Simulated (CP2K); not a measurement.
The system is GeSe.

```
Ge Se
1.0
     4.48847    0.00000    0.00000
     2.24424    3.88713    0.00000
     2.24424    1.29571    3.66482
Ge Se
1 1
Direct
  0.00000 0.00000 0.00000
  0.75000 0.75000 0.75000
```

The cell was built by a generator and needn't be a form met in nature.

Base run:

- Program: CP2K 2026.2
- Functional: PBE
- Potentials or basis: POTENTIAL_UZH Ge GTH-PBE-q4, Se GTH-PBE-q6; TZVP-MOLOPT-PBE-GTH basis
- Density cutoff: 9184 eV
- k mesh: 7 × 7 × 7
- Occupations: fermi-dirac, width 0.05 eV
- Spin: no spin polarisation

Its results: band gap on the k mesh 0.20 eV, indirect (least direct gap 0.86 eV); pressure -0.1 GPa.

Problem. The run is repeated on the same cell with these changes: functional from PBE to RPBE. What comes out?

Solution. Band gap on the k mesh 0.30 eV, indirect (least direct gap 0.92 eV); pressure 0.7 GPa.

RPBE binds less tightly than PBE, so the same cell stands under more pressure.

Caveats: an odd mesh through Γ misses points on the zone boundary, where band edges often lie; the basis of atomic orbitals isn't converged, which shifts pressures, moduli and gaps; the potentials were made for another functional, which shifts forces and pressure (some runs).

Time and hardware: two timed runs behind this (inputs of 2 atoms) took 14 s of wall time each, on one thread of Arm Neoverse V1. Launch command: `OMP_NUM_THREADS=1 cp2k.psmp -i gese_charges.inp -o gese_charges.out`. The hosts were shared with other jobs.
